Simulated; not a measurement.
Molecular dynamics on a 2×2×1 supercell (16 atoms) of CdSnAs₂ (ordering on zincblende), relaxed with r2SCAN. Forces come from PBEsol in a PAW code: constant energy and volume (NVE), velocities drawn at 2200 K, steps of 3 fs. Computed, non-magnetic; the trajectory is short and the cell small, so nothing here is a converged average. The structure comes from a prototype and may be hypothetical.

```yaml
crystal:
  lattice:
    - [8.5609946668, 0.0, 0.0]
    - [0.0, 8.5609946668, 0.0]
    - [0.0, 0.0, 6.1909296571]
  atoms:
    - { symbol: Cd, position: [0.0, 0.0, 0.0] }
    - { symbol: As, position: [0.0, 0.25, 0.2485587172] }
    - { symbol: Sn, position: [0.25, 0.25, 0.5] }
    - { symbol: As, position: [0.25, 0.0, 0.7514412828] }
    - { symbol: Cd, position: [0.0, 0.5, 0.0] }
    - { symbol: As, position: [0.0, 0.75, 0.2485587172] }
    - { symbol: Sn, position: [0.25, 0.75, 0.5] }
    - { symbol: As, position: [0.25, 0.5, 0.7514412828] }
    - { symbol: Cd, position: [0.5, 0.0, 0.0] }
    - { symbol: As, position: [0.5, 0.25, 0.2485587172] }
    - { symbol: Sn, position: [0.75, 0.25, 0.5] }
    - { symbol: As, position: [0.75, 0.0, 0.7514412828] }
    - { symbol: Cd, position: [0.5, 0.5, 0.0] }
    - { symbol: As, position: [0.5, 0.75, 0.2485587172] }
    - { symbol: Sn, position: [0.75, 0.75, 0.5] }
    - { symbol: As, position: [0.75, 0.5, 0.7514412828] }
kpoints:
  mp_grid: { grid: [2, 2, 2] }
hamiltonian:
  xc: pbesol
scf:
  occupations: { method: fermi_dirac, width: 0.19 }
md:
  ensemble: nve
  temperature: 2200
  timestep: 3.0
  n_steps: 40
  initial_velocities: maxwell_boltzmann
  seed: 9627
```

Command: `dft run input.yaml --threads 4 --pin off --max-ram 3686MiB --backend cpu --events-out ev --progress --plain --runs-dir out`.

Problem. What wall time did it need on 4 threads of Arm Neoverse V1, on a shared host, load about 0.9 per core, and how much host memory at the peak?

Solution. About 5.5 min, with a peak of 2.1 GiB.

| step | t (fs) | T (K) | free energy F from step 0 (meV/atom) | kinetic energy (meV/atom) | largest force (eV/Å) |
| --- | --- | --- | --- | --- | --- |
| 0 | 0 | 2200 | 0.0 | 266.6 | 0.15 |
| 1 | 3 | 2186 | 1.7 | 264.9 | 0.35 |
| 2 | 6 | 2144 | 6.9 | 259.8 | 0.66 |
| 3 | 9 | 2075 | 15.2 | 251.5 | 0.95 |
| 4 | 12 | 1986 | 26.1 | 240.6 | 1.23 |
| 5 | 15 | 1878 | 39.1 | 227.6 | 1.48 |
| 6 | 18 | 1758 | 53.7 | 213.1 | 1.71 |
| 7 | 21 | 1631 | 69.2 | 197.6 | 1.91 |
| 8 | 24 | 1501 | 85.0 | 181.9 | 2.10 |
| 9 | 27 | 1372 | 100.6 | 166.3 | 2.25 |
| 10 | 30 | 1251 | 115.4 | 151.6 | 2.39 |
| 11 | 33 | 1139 | 128.9 | 138.1 | 2.49 |
| 12 | 36 | 1041 | 140.8 | 126.2 | 2.57 |
| 13 | 39 | 959 | 150.7 | 116.3 | 2.61 |
| 14 | 42 | 895 | 158.5 | 108.5 | 2.63 |
| 15 | 45 | 849 | 164.1 | 102.9 | 2.63 |
| 16 | 48 | 821 | 167.5 | 99.5 | 2.60 |
| 17 | 51 | 810 | 168.8 | 98.2 | 2.54 |
| 18 | 54 | 815 | 168.1 | 98.8 | 2.47 |
| 19 | 57 | 835 | 165.8 | 101.1 | 2.37 |
| 20 | 60 | 866 | 162.0 | 104.9 | 2.26 |
| 21 | 63 | 905 | 157.2 | 109.7 | 2.14 |
| 22 | 66 | 952 | 151.6 | 115.3 | 2.01 |
| 23 | 69 | 1001 | 145.5 | 121.4 | 1.87 |
| 24 | 72 | 1052 | 139.3 | 127.5 | 1.73 |
| 25 | 75 | 1101 | 133.4 | 133.4 | 1.59 |
| 26 | 78 | 1146 | 128.0 | 138.9 | 1.44 |
| 27 | 81 | 1185 | 123.2 | 143.6 | 1.30 |
| 28 | 84 | 1215 | 119.5 | 147.3 | 1.20 |
| 29 | 87 | 1237 | 116.9 | 149.9 | 1.16 |
| 30 | 90 | 1248 | 115.5 | 151.3 | 1.11 |
| 31 | 93 | 1249 | 115.4 | 151.3 | 1.09 |
| 32 | 96 | 1239 | 116.7 | 150.1 | 1.08 |
| 33 | 99 | 1218 | 119.2 | 147.6 | 1.22 |
| 34 | 102 | 1188 | 122.9 | 143.9 | 1.39 |
| 35 | 105 | 1149 | 127.5 | 139.3 | 1.55 |
| 36 | 108 | 1104 | 133.0 | 133.8 | 1.69 |
| 37 | 111 | 1054 | 139.1 | 127.7 | 1.81 |
| 38 | 114 | 1001 | 145.6 | 121.3 | 1.89 |
| 39 | 117 | 947 | 152.1 | 114.7 | 1.94 |
| 40 | 120 | 894 | 158.6 | 108.3 | 1.95 |

The temperature starts at 2200 K, is lowest at step 17 (810 K, 51 fs) and ends at 894 K. The atoms start on their lattice sites with kinetic energy alone, so much of it first passes into potential energy. The conserved energy stays within 0.40 meV an atom. By the last step the atoms have moved 0.48 Å in the root mean square, the drift of the whole cell taken out, 0.81 Å at most.

Positions (Å) and forces (eV/Å) at step 40:
```
Cd   0.435   0.589  -0.335    -0.736  -0.092   0.793
As   0.175   2.089   1.866    -0.302   0.674  -1.472
Sn   2.130   1.793   3.482     1.099  -0.947  -0.360
As   2.393  -0.657   4.879    -0.837   0.085  -1.280
Cd   0.131   4.295  -0.039    -0.248  -0.013   0.155
As  -0.540   6.797   1.081     0.727  -0.807   0.461
Sn   1.651   6.127   2.771    -0.013   0.631   0.109
As   2.213   4.134   4.472    -0.018   0.668   1.001
Cd   4.534  -0.218  -0.092     0.911   0.845   0.224
As   4.093   2.014   1.515     0.147   0.397  -0.112
Sn   6.378   2.170   2.946    -0.870   0.874  -0.384
As   6.666   0.330   4.603    -0.148  -1.737   0.873
Cd   4.191   4.711   0.236    -0.135  -1.417  -0.670
As   4.064   6.620   1.758     0.496   0.241   0.986
Sn   6.498   6.394   3.226    -0.732   0.284   0.221
As   6.261   4.142   4.865     0.658   0.313  -0.544
```
